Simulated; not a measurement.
# Al3As3H10: the cost of one run

Method: DFT PBEsol, scalar-relativistic, plane waves, PAW.

### Step 1. The starting structure

The structure is hexagonal, space group P6_3mc (No. 186). Conventional cell: a = 4.003 Å, b = 4.003 Å, c = 6.580 Å, α = 90.00°, β = 90.00°, γ = 120.00°. Al (site symmetry 3m) is surrounded by 4 As at 2.45 to 2.46 Å. As (site symmetry 3m) has 4 Al at 2.45 to 2.46 Å as nearest neighbours.

As a file:

```
CELL_PARAMETERS angstrom
4.00346 0.00000 0.00000
-2.00173 3.46709 0.00000
0.00000 0.00000 6.57996
ATOMIC_POSITIONS crystal
Al 0.33333 0.66667 0.00074
Al 0.66667 0.33333 0.50074
As 0.33333 0.66667 0.37526
As 0.66667 0.33333 0.87526
```

It goes back to an entry of the Materials Project.

This cell was relaxed beforehand with the same method: volume 22.83 Å³/atom, gap on the mesh 1.70 eV.

### Step 2. The [001] wire, 6 host atoms a period with H caps

The wire is cut from the relaxed crystal, periodic along c with vacuum across. Atoms and period relax; energies count from the bulk, -2669.2173 eV an atom. Each H cap counts from half an H2 molecule (-15.609 eV in a separate run).

The cell holds 3 Al, 3 As, 10 H: a = 13.600 Å, b = 15.000 Å, c = 6.580 Å, α = 90.00°, β = 90.00°, γ = 90.00°.

### Step 3. Relaxing it

Pressure and volume refer to the whole cell with its vacuum; only the period along c may change.

input.yaml reads:

```yaml
crystal:
  lattice:
    - [13.6, 0.0, 0.0]
    - [0.0, 15.0, 0.0]
    - [0.0, 0.0, 6.5799635452]
  atoms:
    - { symbol: Al, position: [0.5735929279, 0.4865895238, 0.0007354337] }
    - { symbol: Al, position: [0.4264070721, 0.4095429911, 0.5007354337] }
    - { symbol: Al, position: [0.5735929279, 0.6406825892, 0.5007354337] }
    - { symbol: As, position: [0.5735929279, 0.4865895238, 0.3752645663] }
    - { symbol: As, position: [0.4264070721, 0.4095429911, 0.8752645663] }
    - { symbol: As, position: [0.5735929279, 0.6406825892, 0.8752645663] }
    - { symbol: H, position: [0.6695413729, 0.4363639435, 0.9189426924] }
    - { symbol: H, position: [0.4264070721, 0.3090918306, 0.4189426924] }
    - { symbol: H, position: [0.3304586271, 0.4597685713, 0.4189426924] }
    - { symbol: H, position: [0.4776444828, 0.6909081694, 0.4189426924] }
    - { symbol: H, position: [0.6695413729, 0.6909081694, 0.4189426924] }
    - { symbol: H, position: [0.6647439506, 0.4388752225, 0.4529676706] }
    - { symbol: H, position: [0.4264070721, 0.3141143886, 0.9529676706] }
    - { symbol: H, position: [0.3352560494, 0.4572572923, 0.9529676706] }
    - { symbol: H, position: [0.4824419051, 0.6883968904, 0.9529676706] }
    - { symbol: H, position: [0.6647439506, 0.6883968904, 0.9529676706] }
basis:
  ecutwfc: 420
kpoints:
  mp_grid: { grid: [1, 1, 5] }
hamiltonian:
  xc: pbesol
scf:
  occupations: { method: gaussian, width: 0.05 }
output:
  forces: true
  stress: true
  eigenvalues: true
  populations: true
  write_density: true
  write_potential: true
  elf: true
  volumetric_format: npy
relax:
  adjacent_minimum: "off"
  f_tol: 0.02
  max_steps: 45
  cell: { fix: [a, b, alpha, beta, gamma], stress_tol: 0.03 }
```

Started as:

```bash
dft run input.yaml --threads 4 --pin off --max-ram 9216MiB --backend cpu --events-out ev --progress --plain --runs-dir out
```

What time and memory should one allow on 4 threads of AMD EPYC 7R43 (Zen 3), shared host?

About 2.1 min, with a peak of 1.5 GiB.
